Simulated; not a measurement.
# LaSi2 (ThSi2 type): equation of state

The task here is to estimate one member of a computed series from the others.

Program: an electronic-structure code. Level of theory: DFT PBE, scalar-relativistic, plane waves, PAW. These are calculated values, not measurements.

3 further runs of the same task are left out: 3 that didn't finish.

## The system as given

The structure is tetragonal, space group I4_1/amd (No. 141). Conventional cell: a = 4.331 Å, b = 4.331 Å, c = 13.911 Å, α = 90.00°, β = 90.00°, γ = 90.00°. Around La (site symmetry -4m2) lie 12 Si at 3.16 to 3.28 Å. Si (site symmetry 2mm) is surrounded by 3 Si at 2.36 to 2.44 Å and 6 La at 3.16 to 3.28 Å.

Structure file:

```xyz
6
Lattice="-2.1656 2.1656 6.9553 2.1656 -2.1656 6.9553 2.1656 2.1656 -6.9553" Properties=species:S:1:pos:R:3 pbc="T T T"
La    0.0000    0.0000    0.0000
La    0.0000    2.1656    3.4777
Si    0.0000    0.0000    5.7750
Si    2.1656    0.0000    2.2973
Si    2.1656    0.0000    4.6580
Si    0.0000    0.0000    8.1357
```

An earlier run at PBE left this cell at 21.747 Å³/atom and 0.02 GPa (10×10×10 mesh).

Volume factors to run: 0.980, 1.020, 0.960, 1.040, 1.070, 1.100, 0.945.

The first run:

input.yaml

```yaml
crystal:
  lattice:
    - [-2.1511137511, 2.1511137511, 6.9086537585]
    - [2.1511137511, -2.1511137511, 6.9086537585]
    - [2.1511137511, 2.1511137511, -6.9086537585]
  atoms:
    - { symbol: La, position: [0.0, 0.0, 0.0] }
    - { symbol: La, position: [0.75, 0.25, 0.5] }
    - { symbol: Si, position: [0.4151460367, 0.4151460367, 0.0] }
    - { symbol: Si, position: [0.1651460367, 0.6651460367, 0.5] }
    - { symbol: Si, position: [0.3348539633, 0.8348539633, 0.5] }
    - { symbol: Si, position: [0.5848539633, 0.5848539633, 0.0] }
basis:
  ecutwfc: 420
  ecutrho_ratio: 4
kpoints:
  mp_grid: { grid: [10, 10, 10] }
hamiltonian:
  xc: pbe
scf:
  occupations: { method: gaussian, width: 0.05 }
output:
  forces: true
  stress: true
  eigenvalues: true
relax:
  f_tol: 0.01
  max_steps: 40
  cell: { stress_tol: 0.1, fix: [volume] }
```

Command:

```sh
$ dft run input.yaml --threads 4 --pin off --max-ram 8192MiB --backend cpu --events-out ev --progress --plain --runs-dir out
```

Steps of the session up to this table: At 0.980 of the relaxed volume; Scaling the volume by 1.020; Volume × 0.960; Scaling the volume by 1.040; Volume × 1.070; Volume × 1.100; Volume × 0.945.

One of the session's tables, all rows but one given; the rest of the session is left out.

```
volume (Å³/atom)  energy (meV/atom)  pressure (GPa)
          20.551              17.94            5.01
          20.877               9.29            3.50
          21.312                  ?               ?
          21.747               0.00            0.02
          22.182               1.96           -1.46
          22.617               7.73           -2.79
          23.269              22.76           -4.51
          23.922              43.94           -5.87
```

Estimate the missing values for volume (Å³/atom) = 21.312.

Worked estimate for «energy (meV/atom)». A straight line through the neighbours (20.877, 9.29) and (21.747, 0.00) gives 9.29 + (0.00 − 9.29) × (21.312 − 20.877) / (21.747 − 20.877) = 4.64; a parabola fitted to 4 rows on both sides gives 2.34.

The run gave: energy (meV/atom): 2.28; pressure (GPa): 1.67. In «energy (meV/atom)» the line misses by +2.36 and the parabola by +0.06.

volume (Å³/atom), energy (meV/atom) and a bar:
```
    20.55       17.9 ############
    20.88        9.3 ######
    21.31        2.3 ##
    21.75        0.0 
    22.18        2.0 #
    22.62        7.7 #####
    23.27       22.8 ################
    23.92       43.9 ##############################
```

Wall time of the runs with 6 atoms in the input, where recorded: PBE fixed-volume relaxation (7 runs), 28 to 45 s each; PBE single point, 42 s. They ran on 4 threads of Intel Xeon Platinum 8488C (Sapphire Rapids). The times give a sense of scale, and aren't a controlled comparison. The hosts were shared with other jobs. The program was a development build.
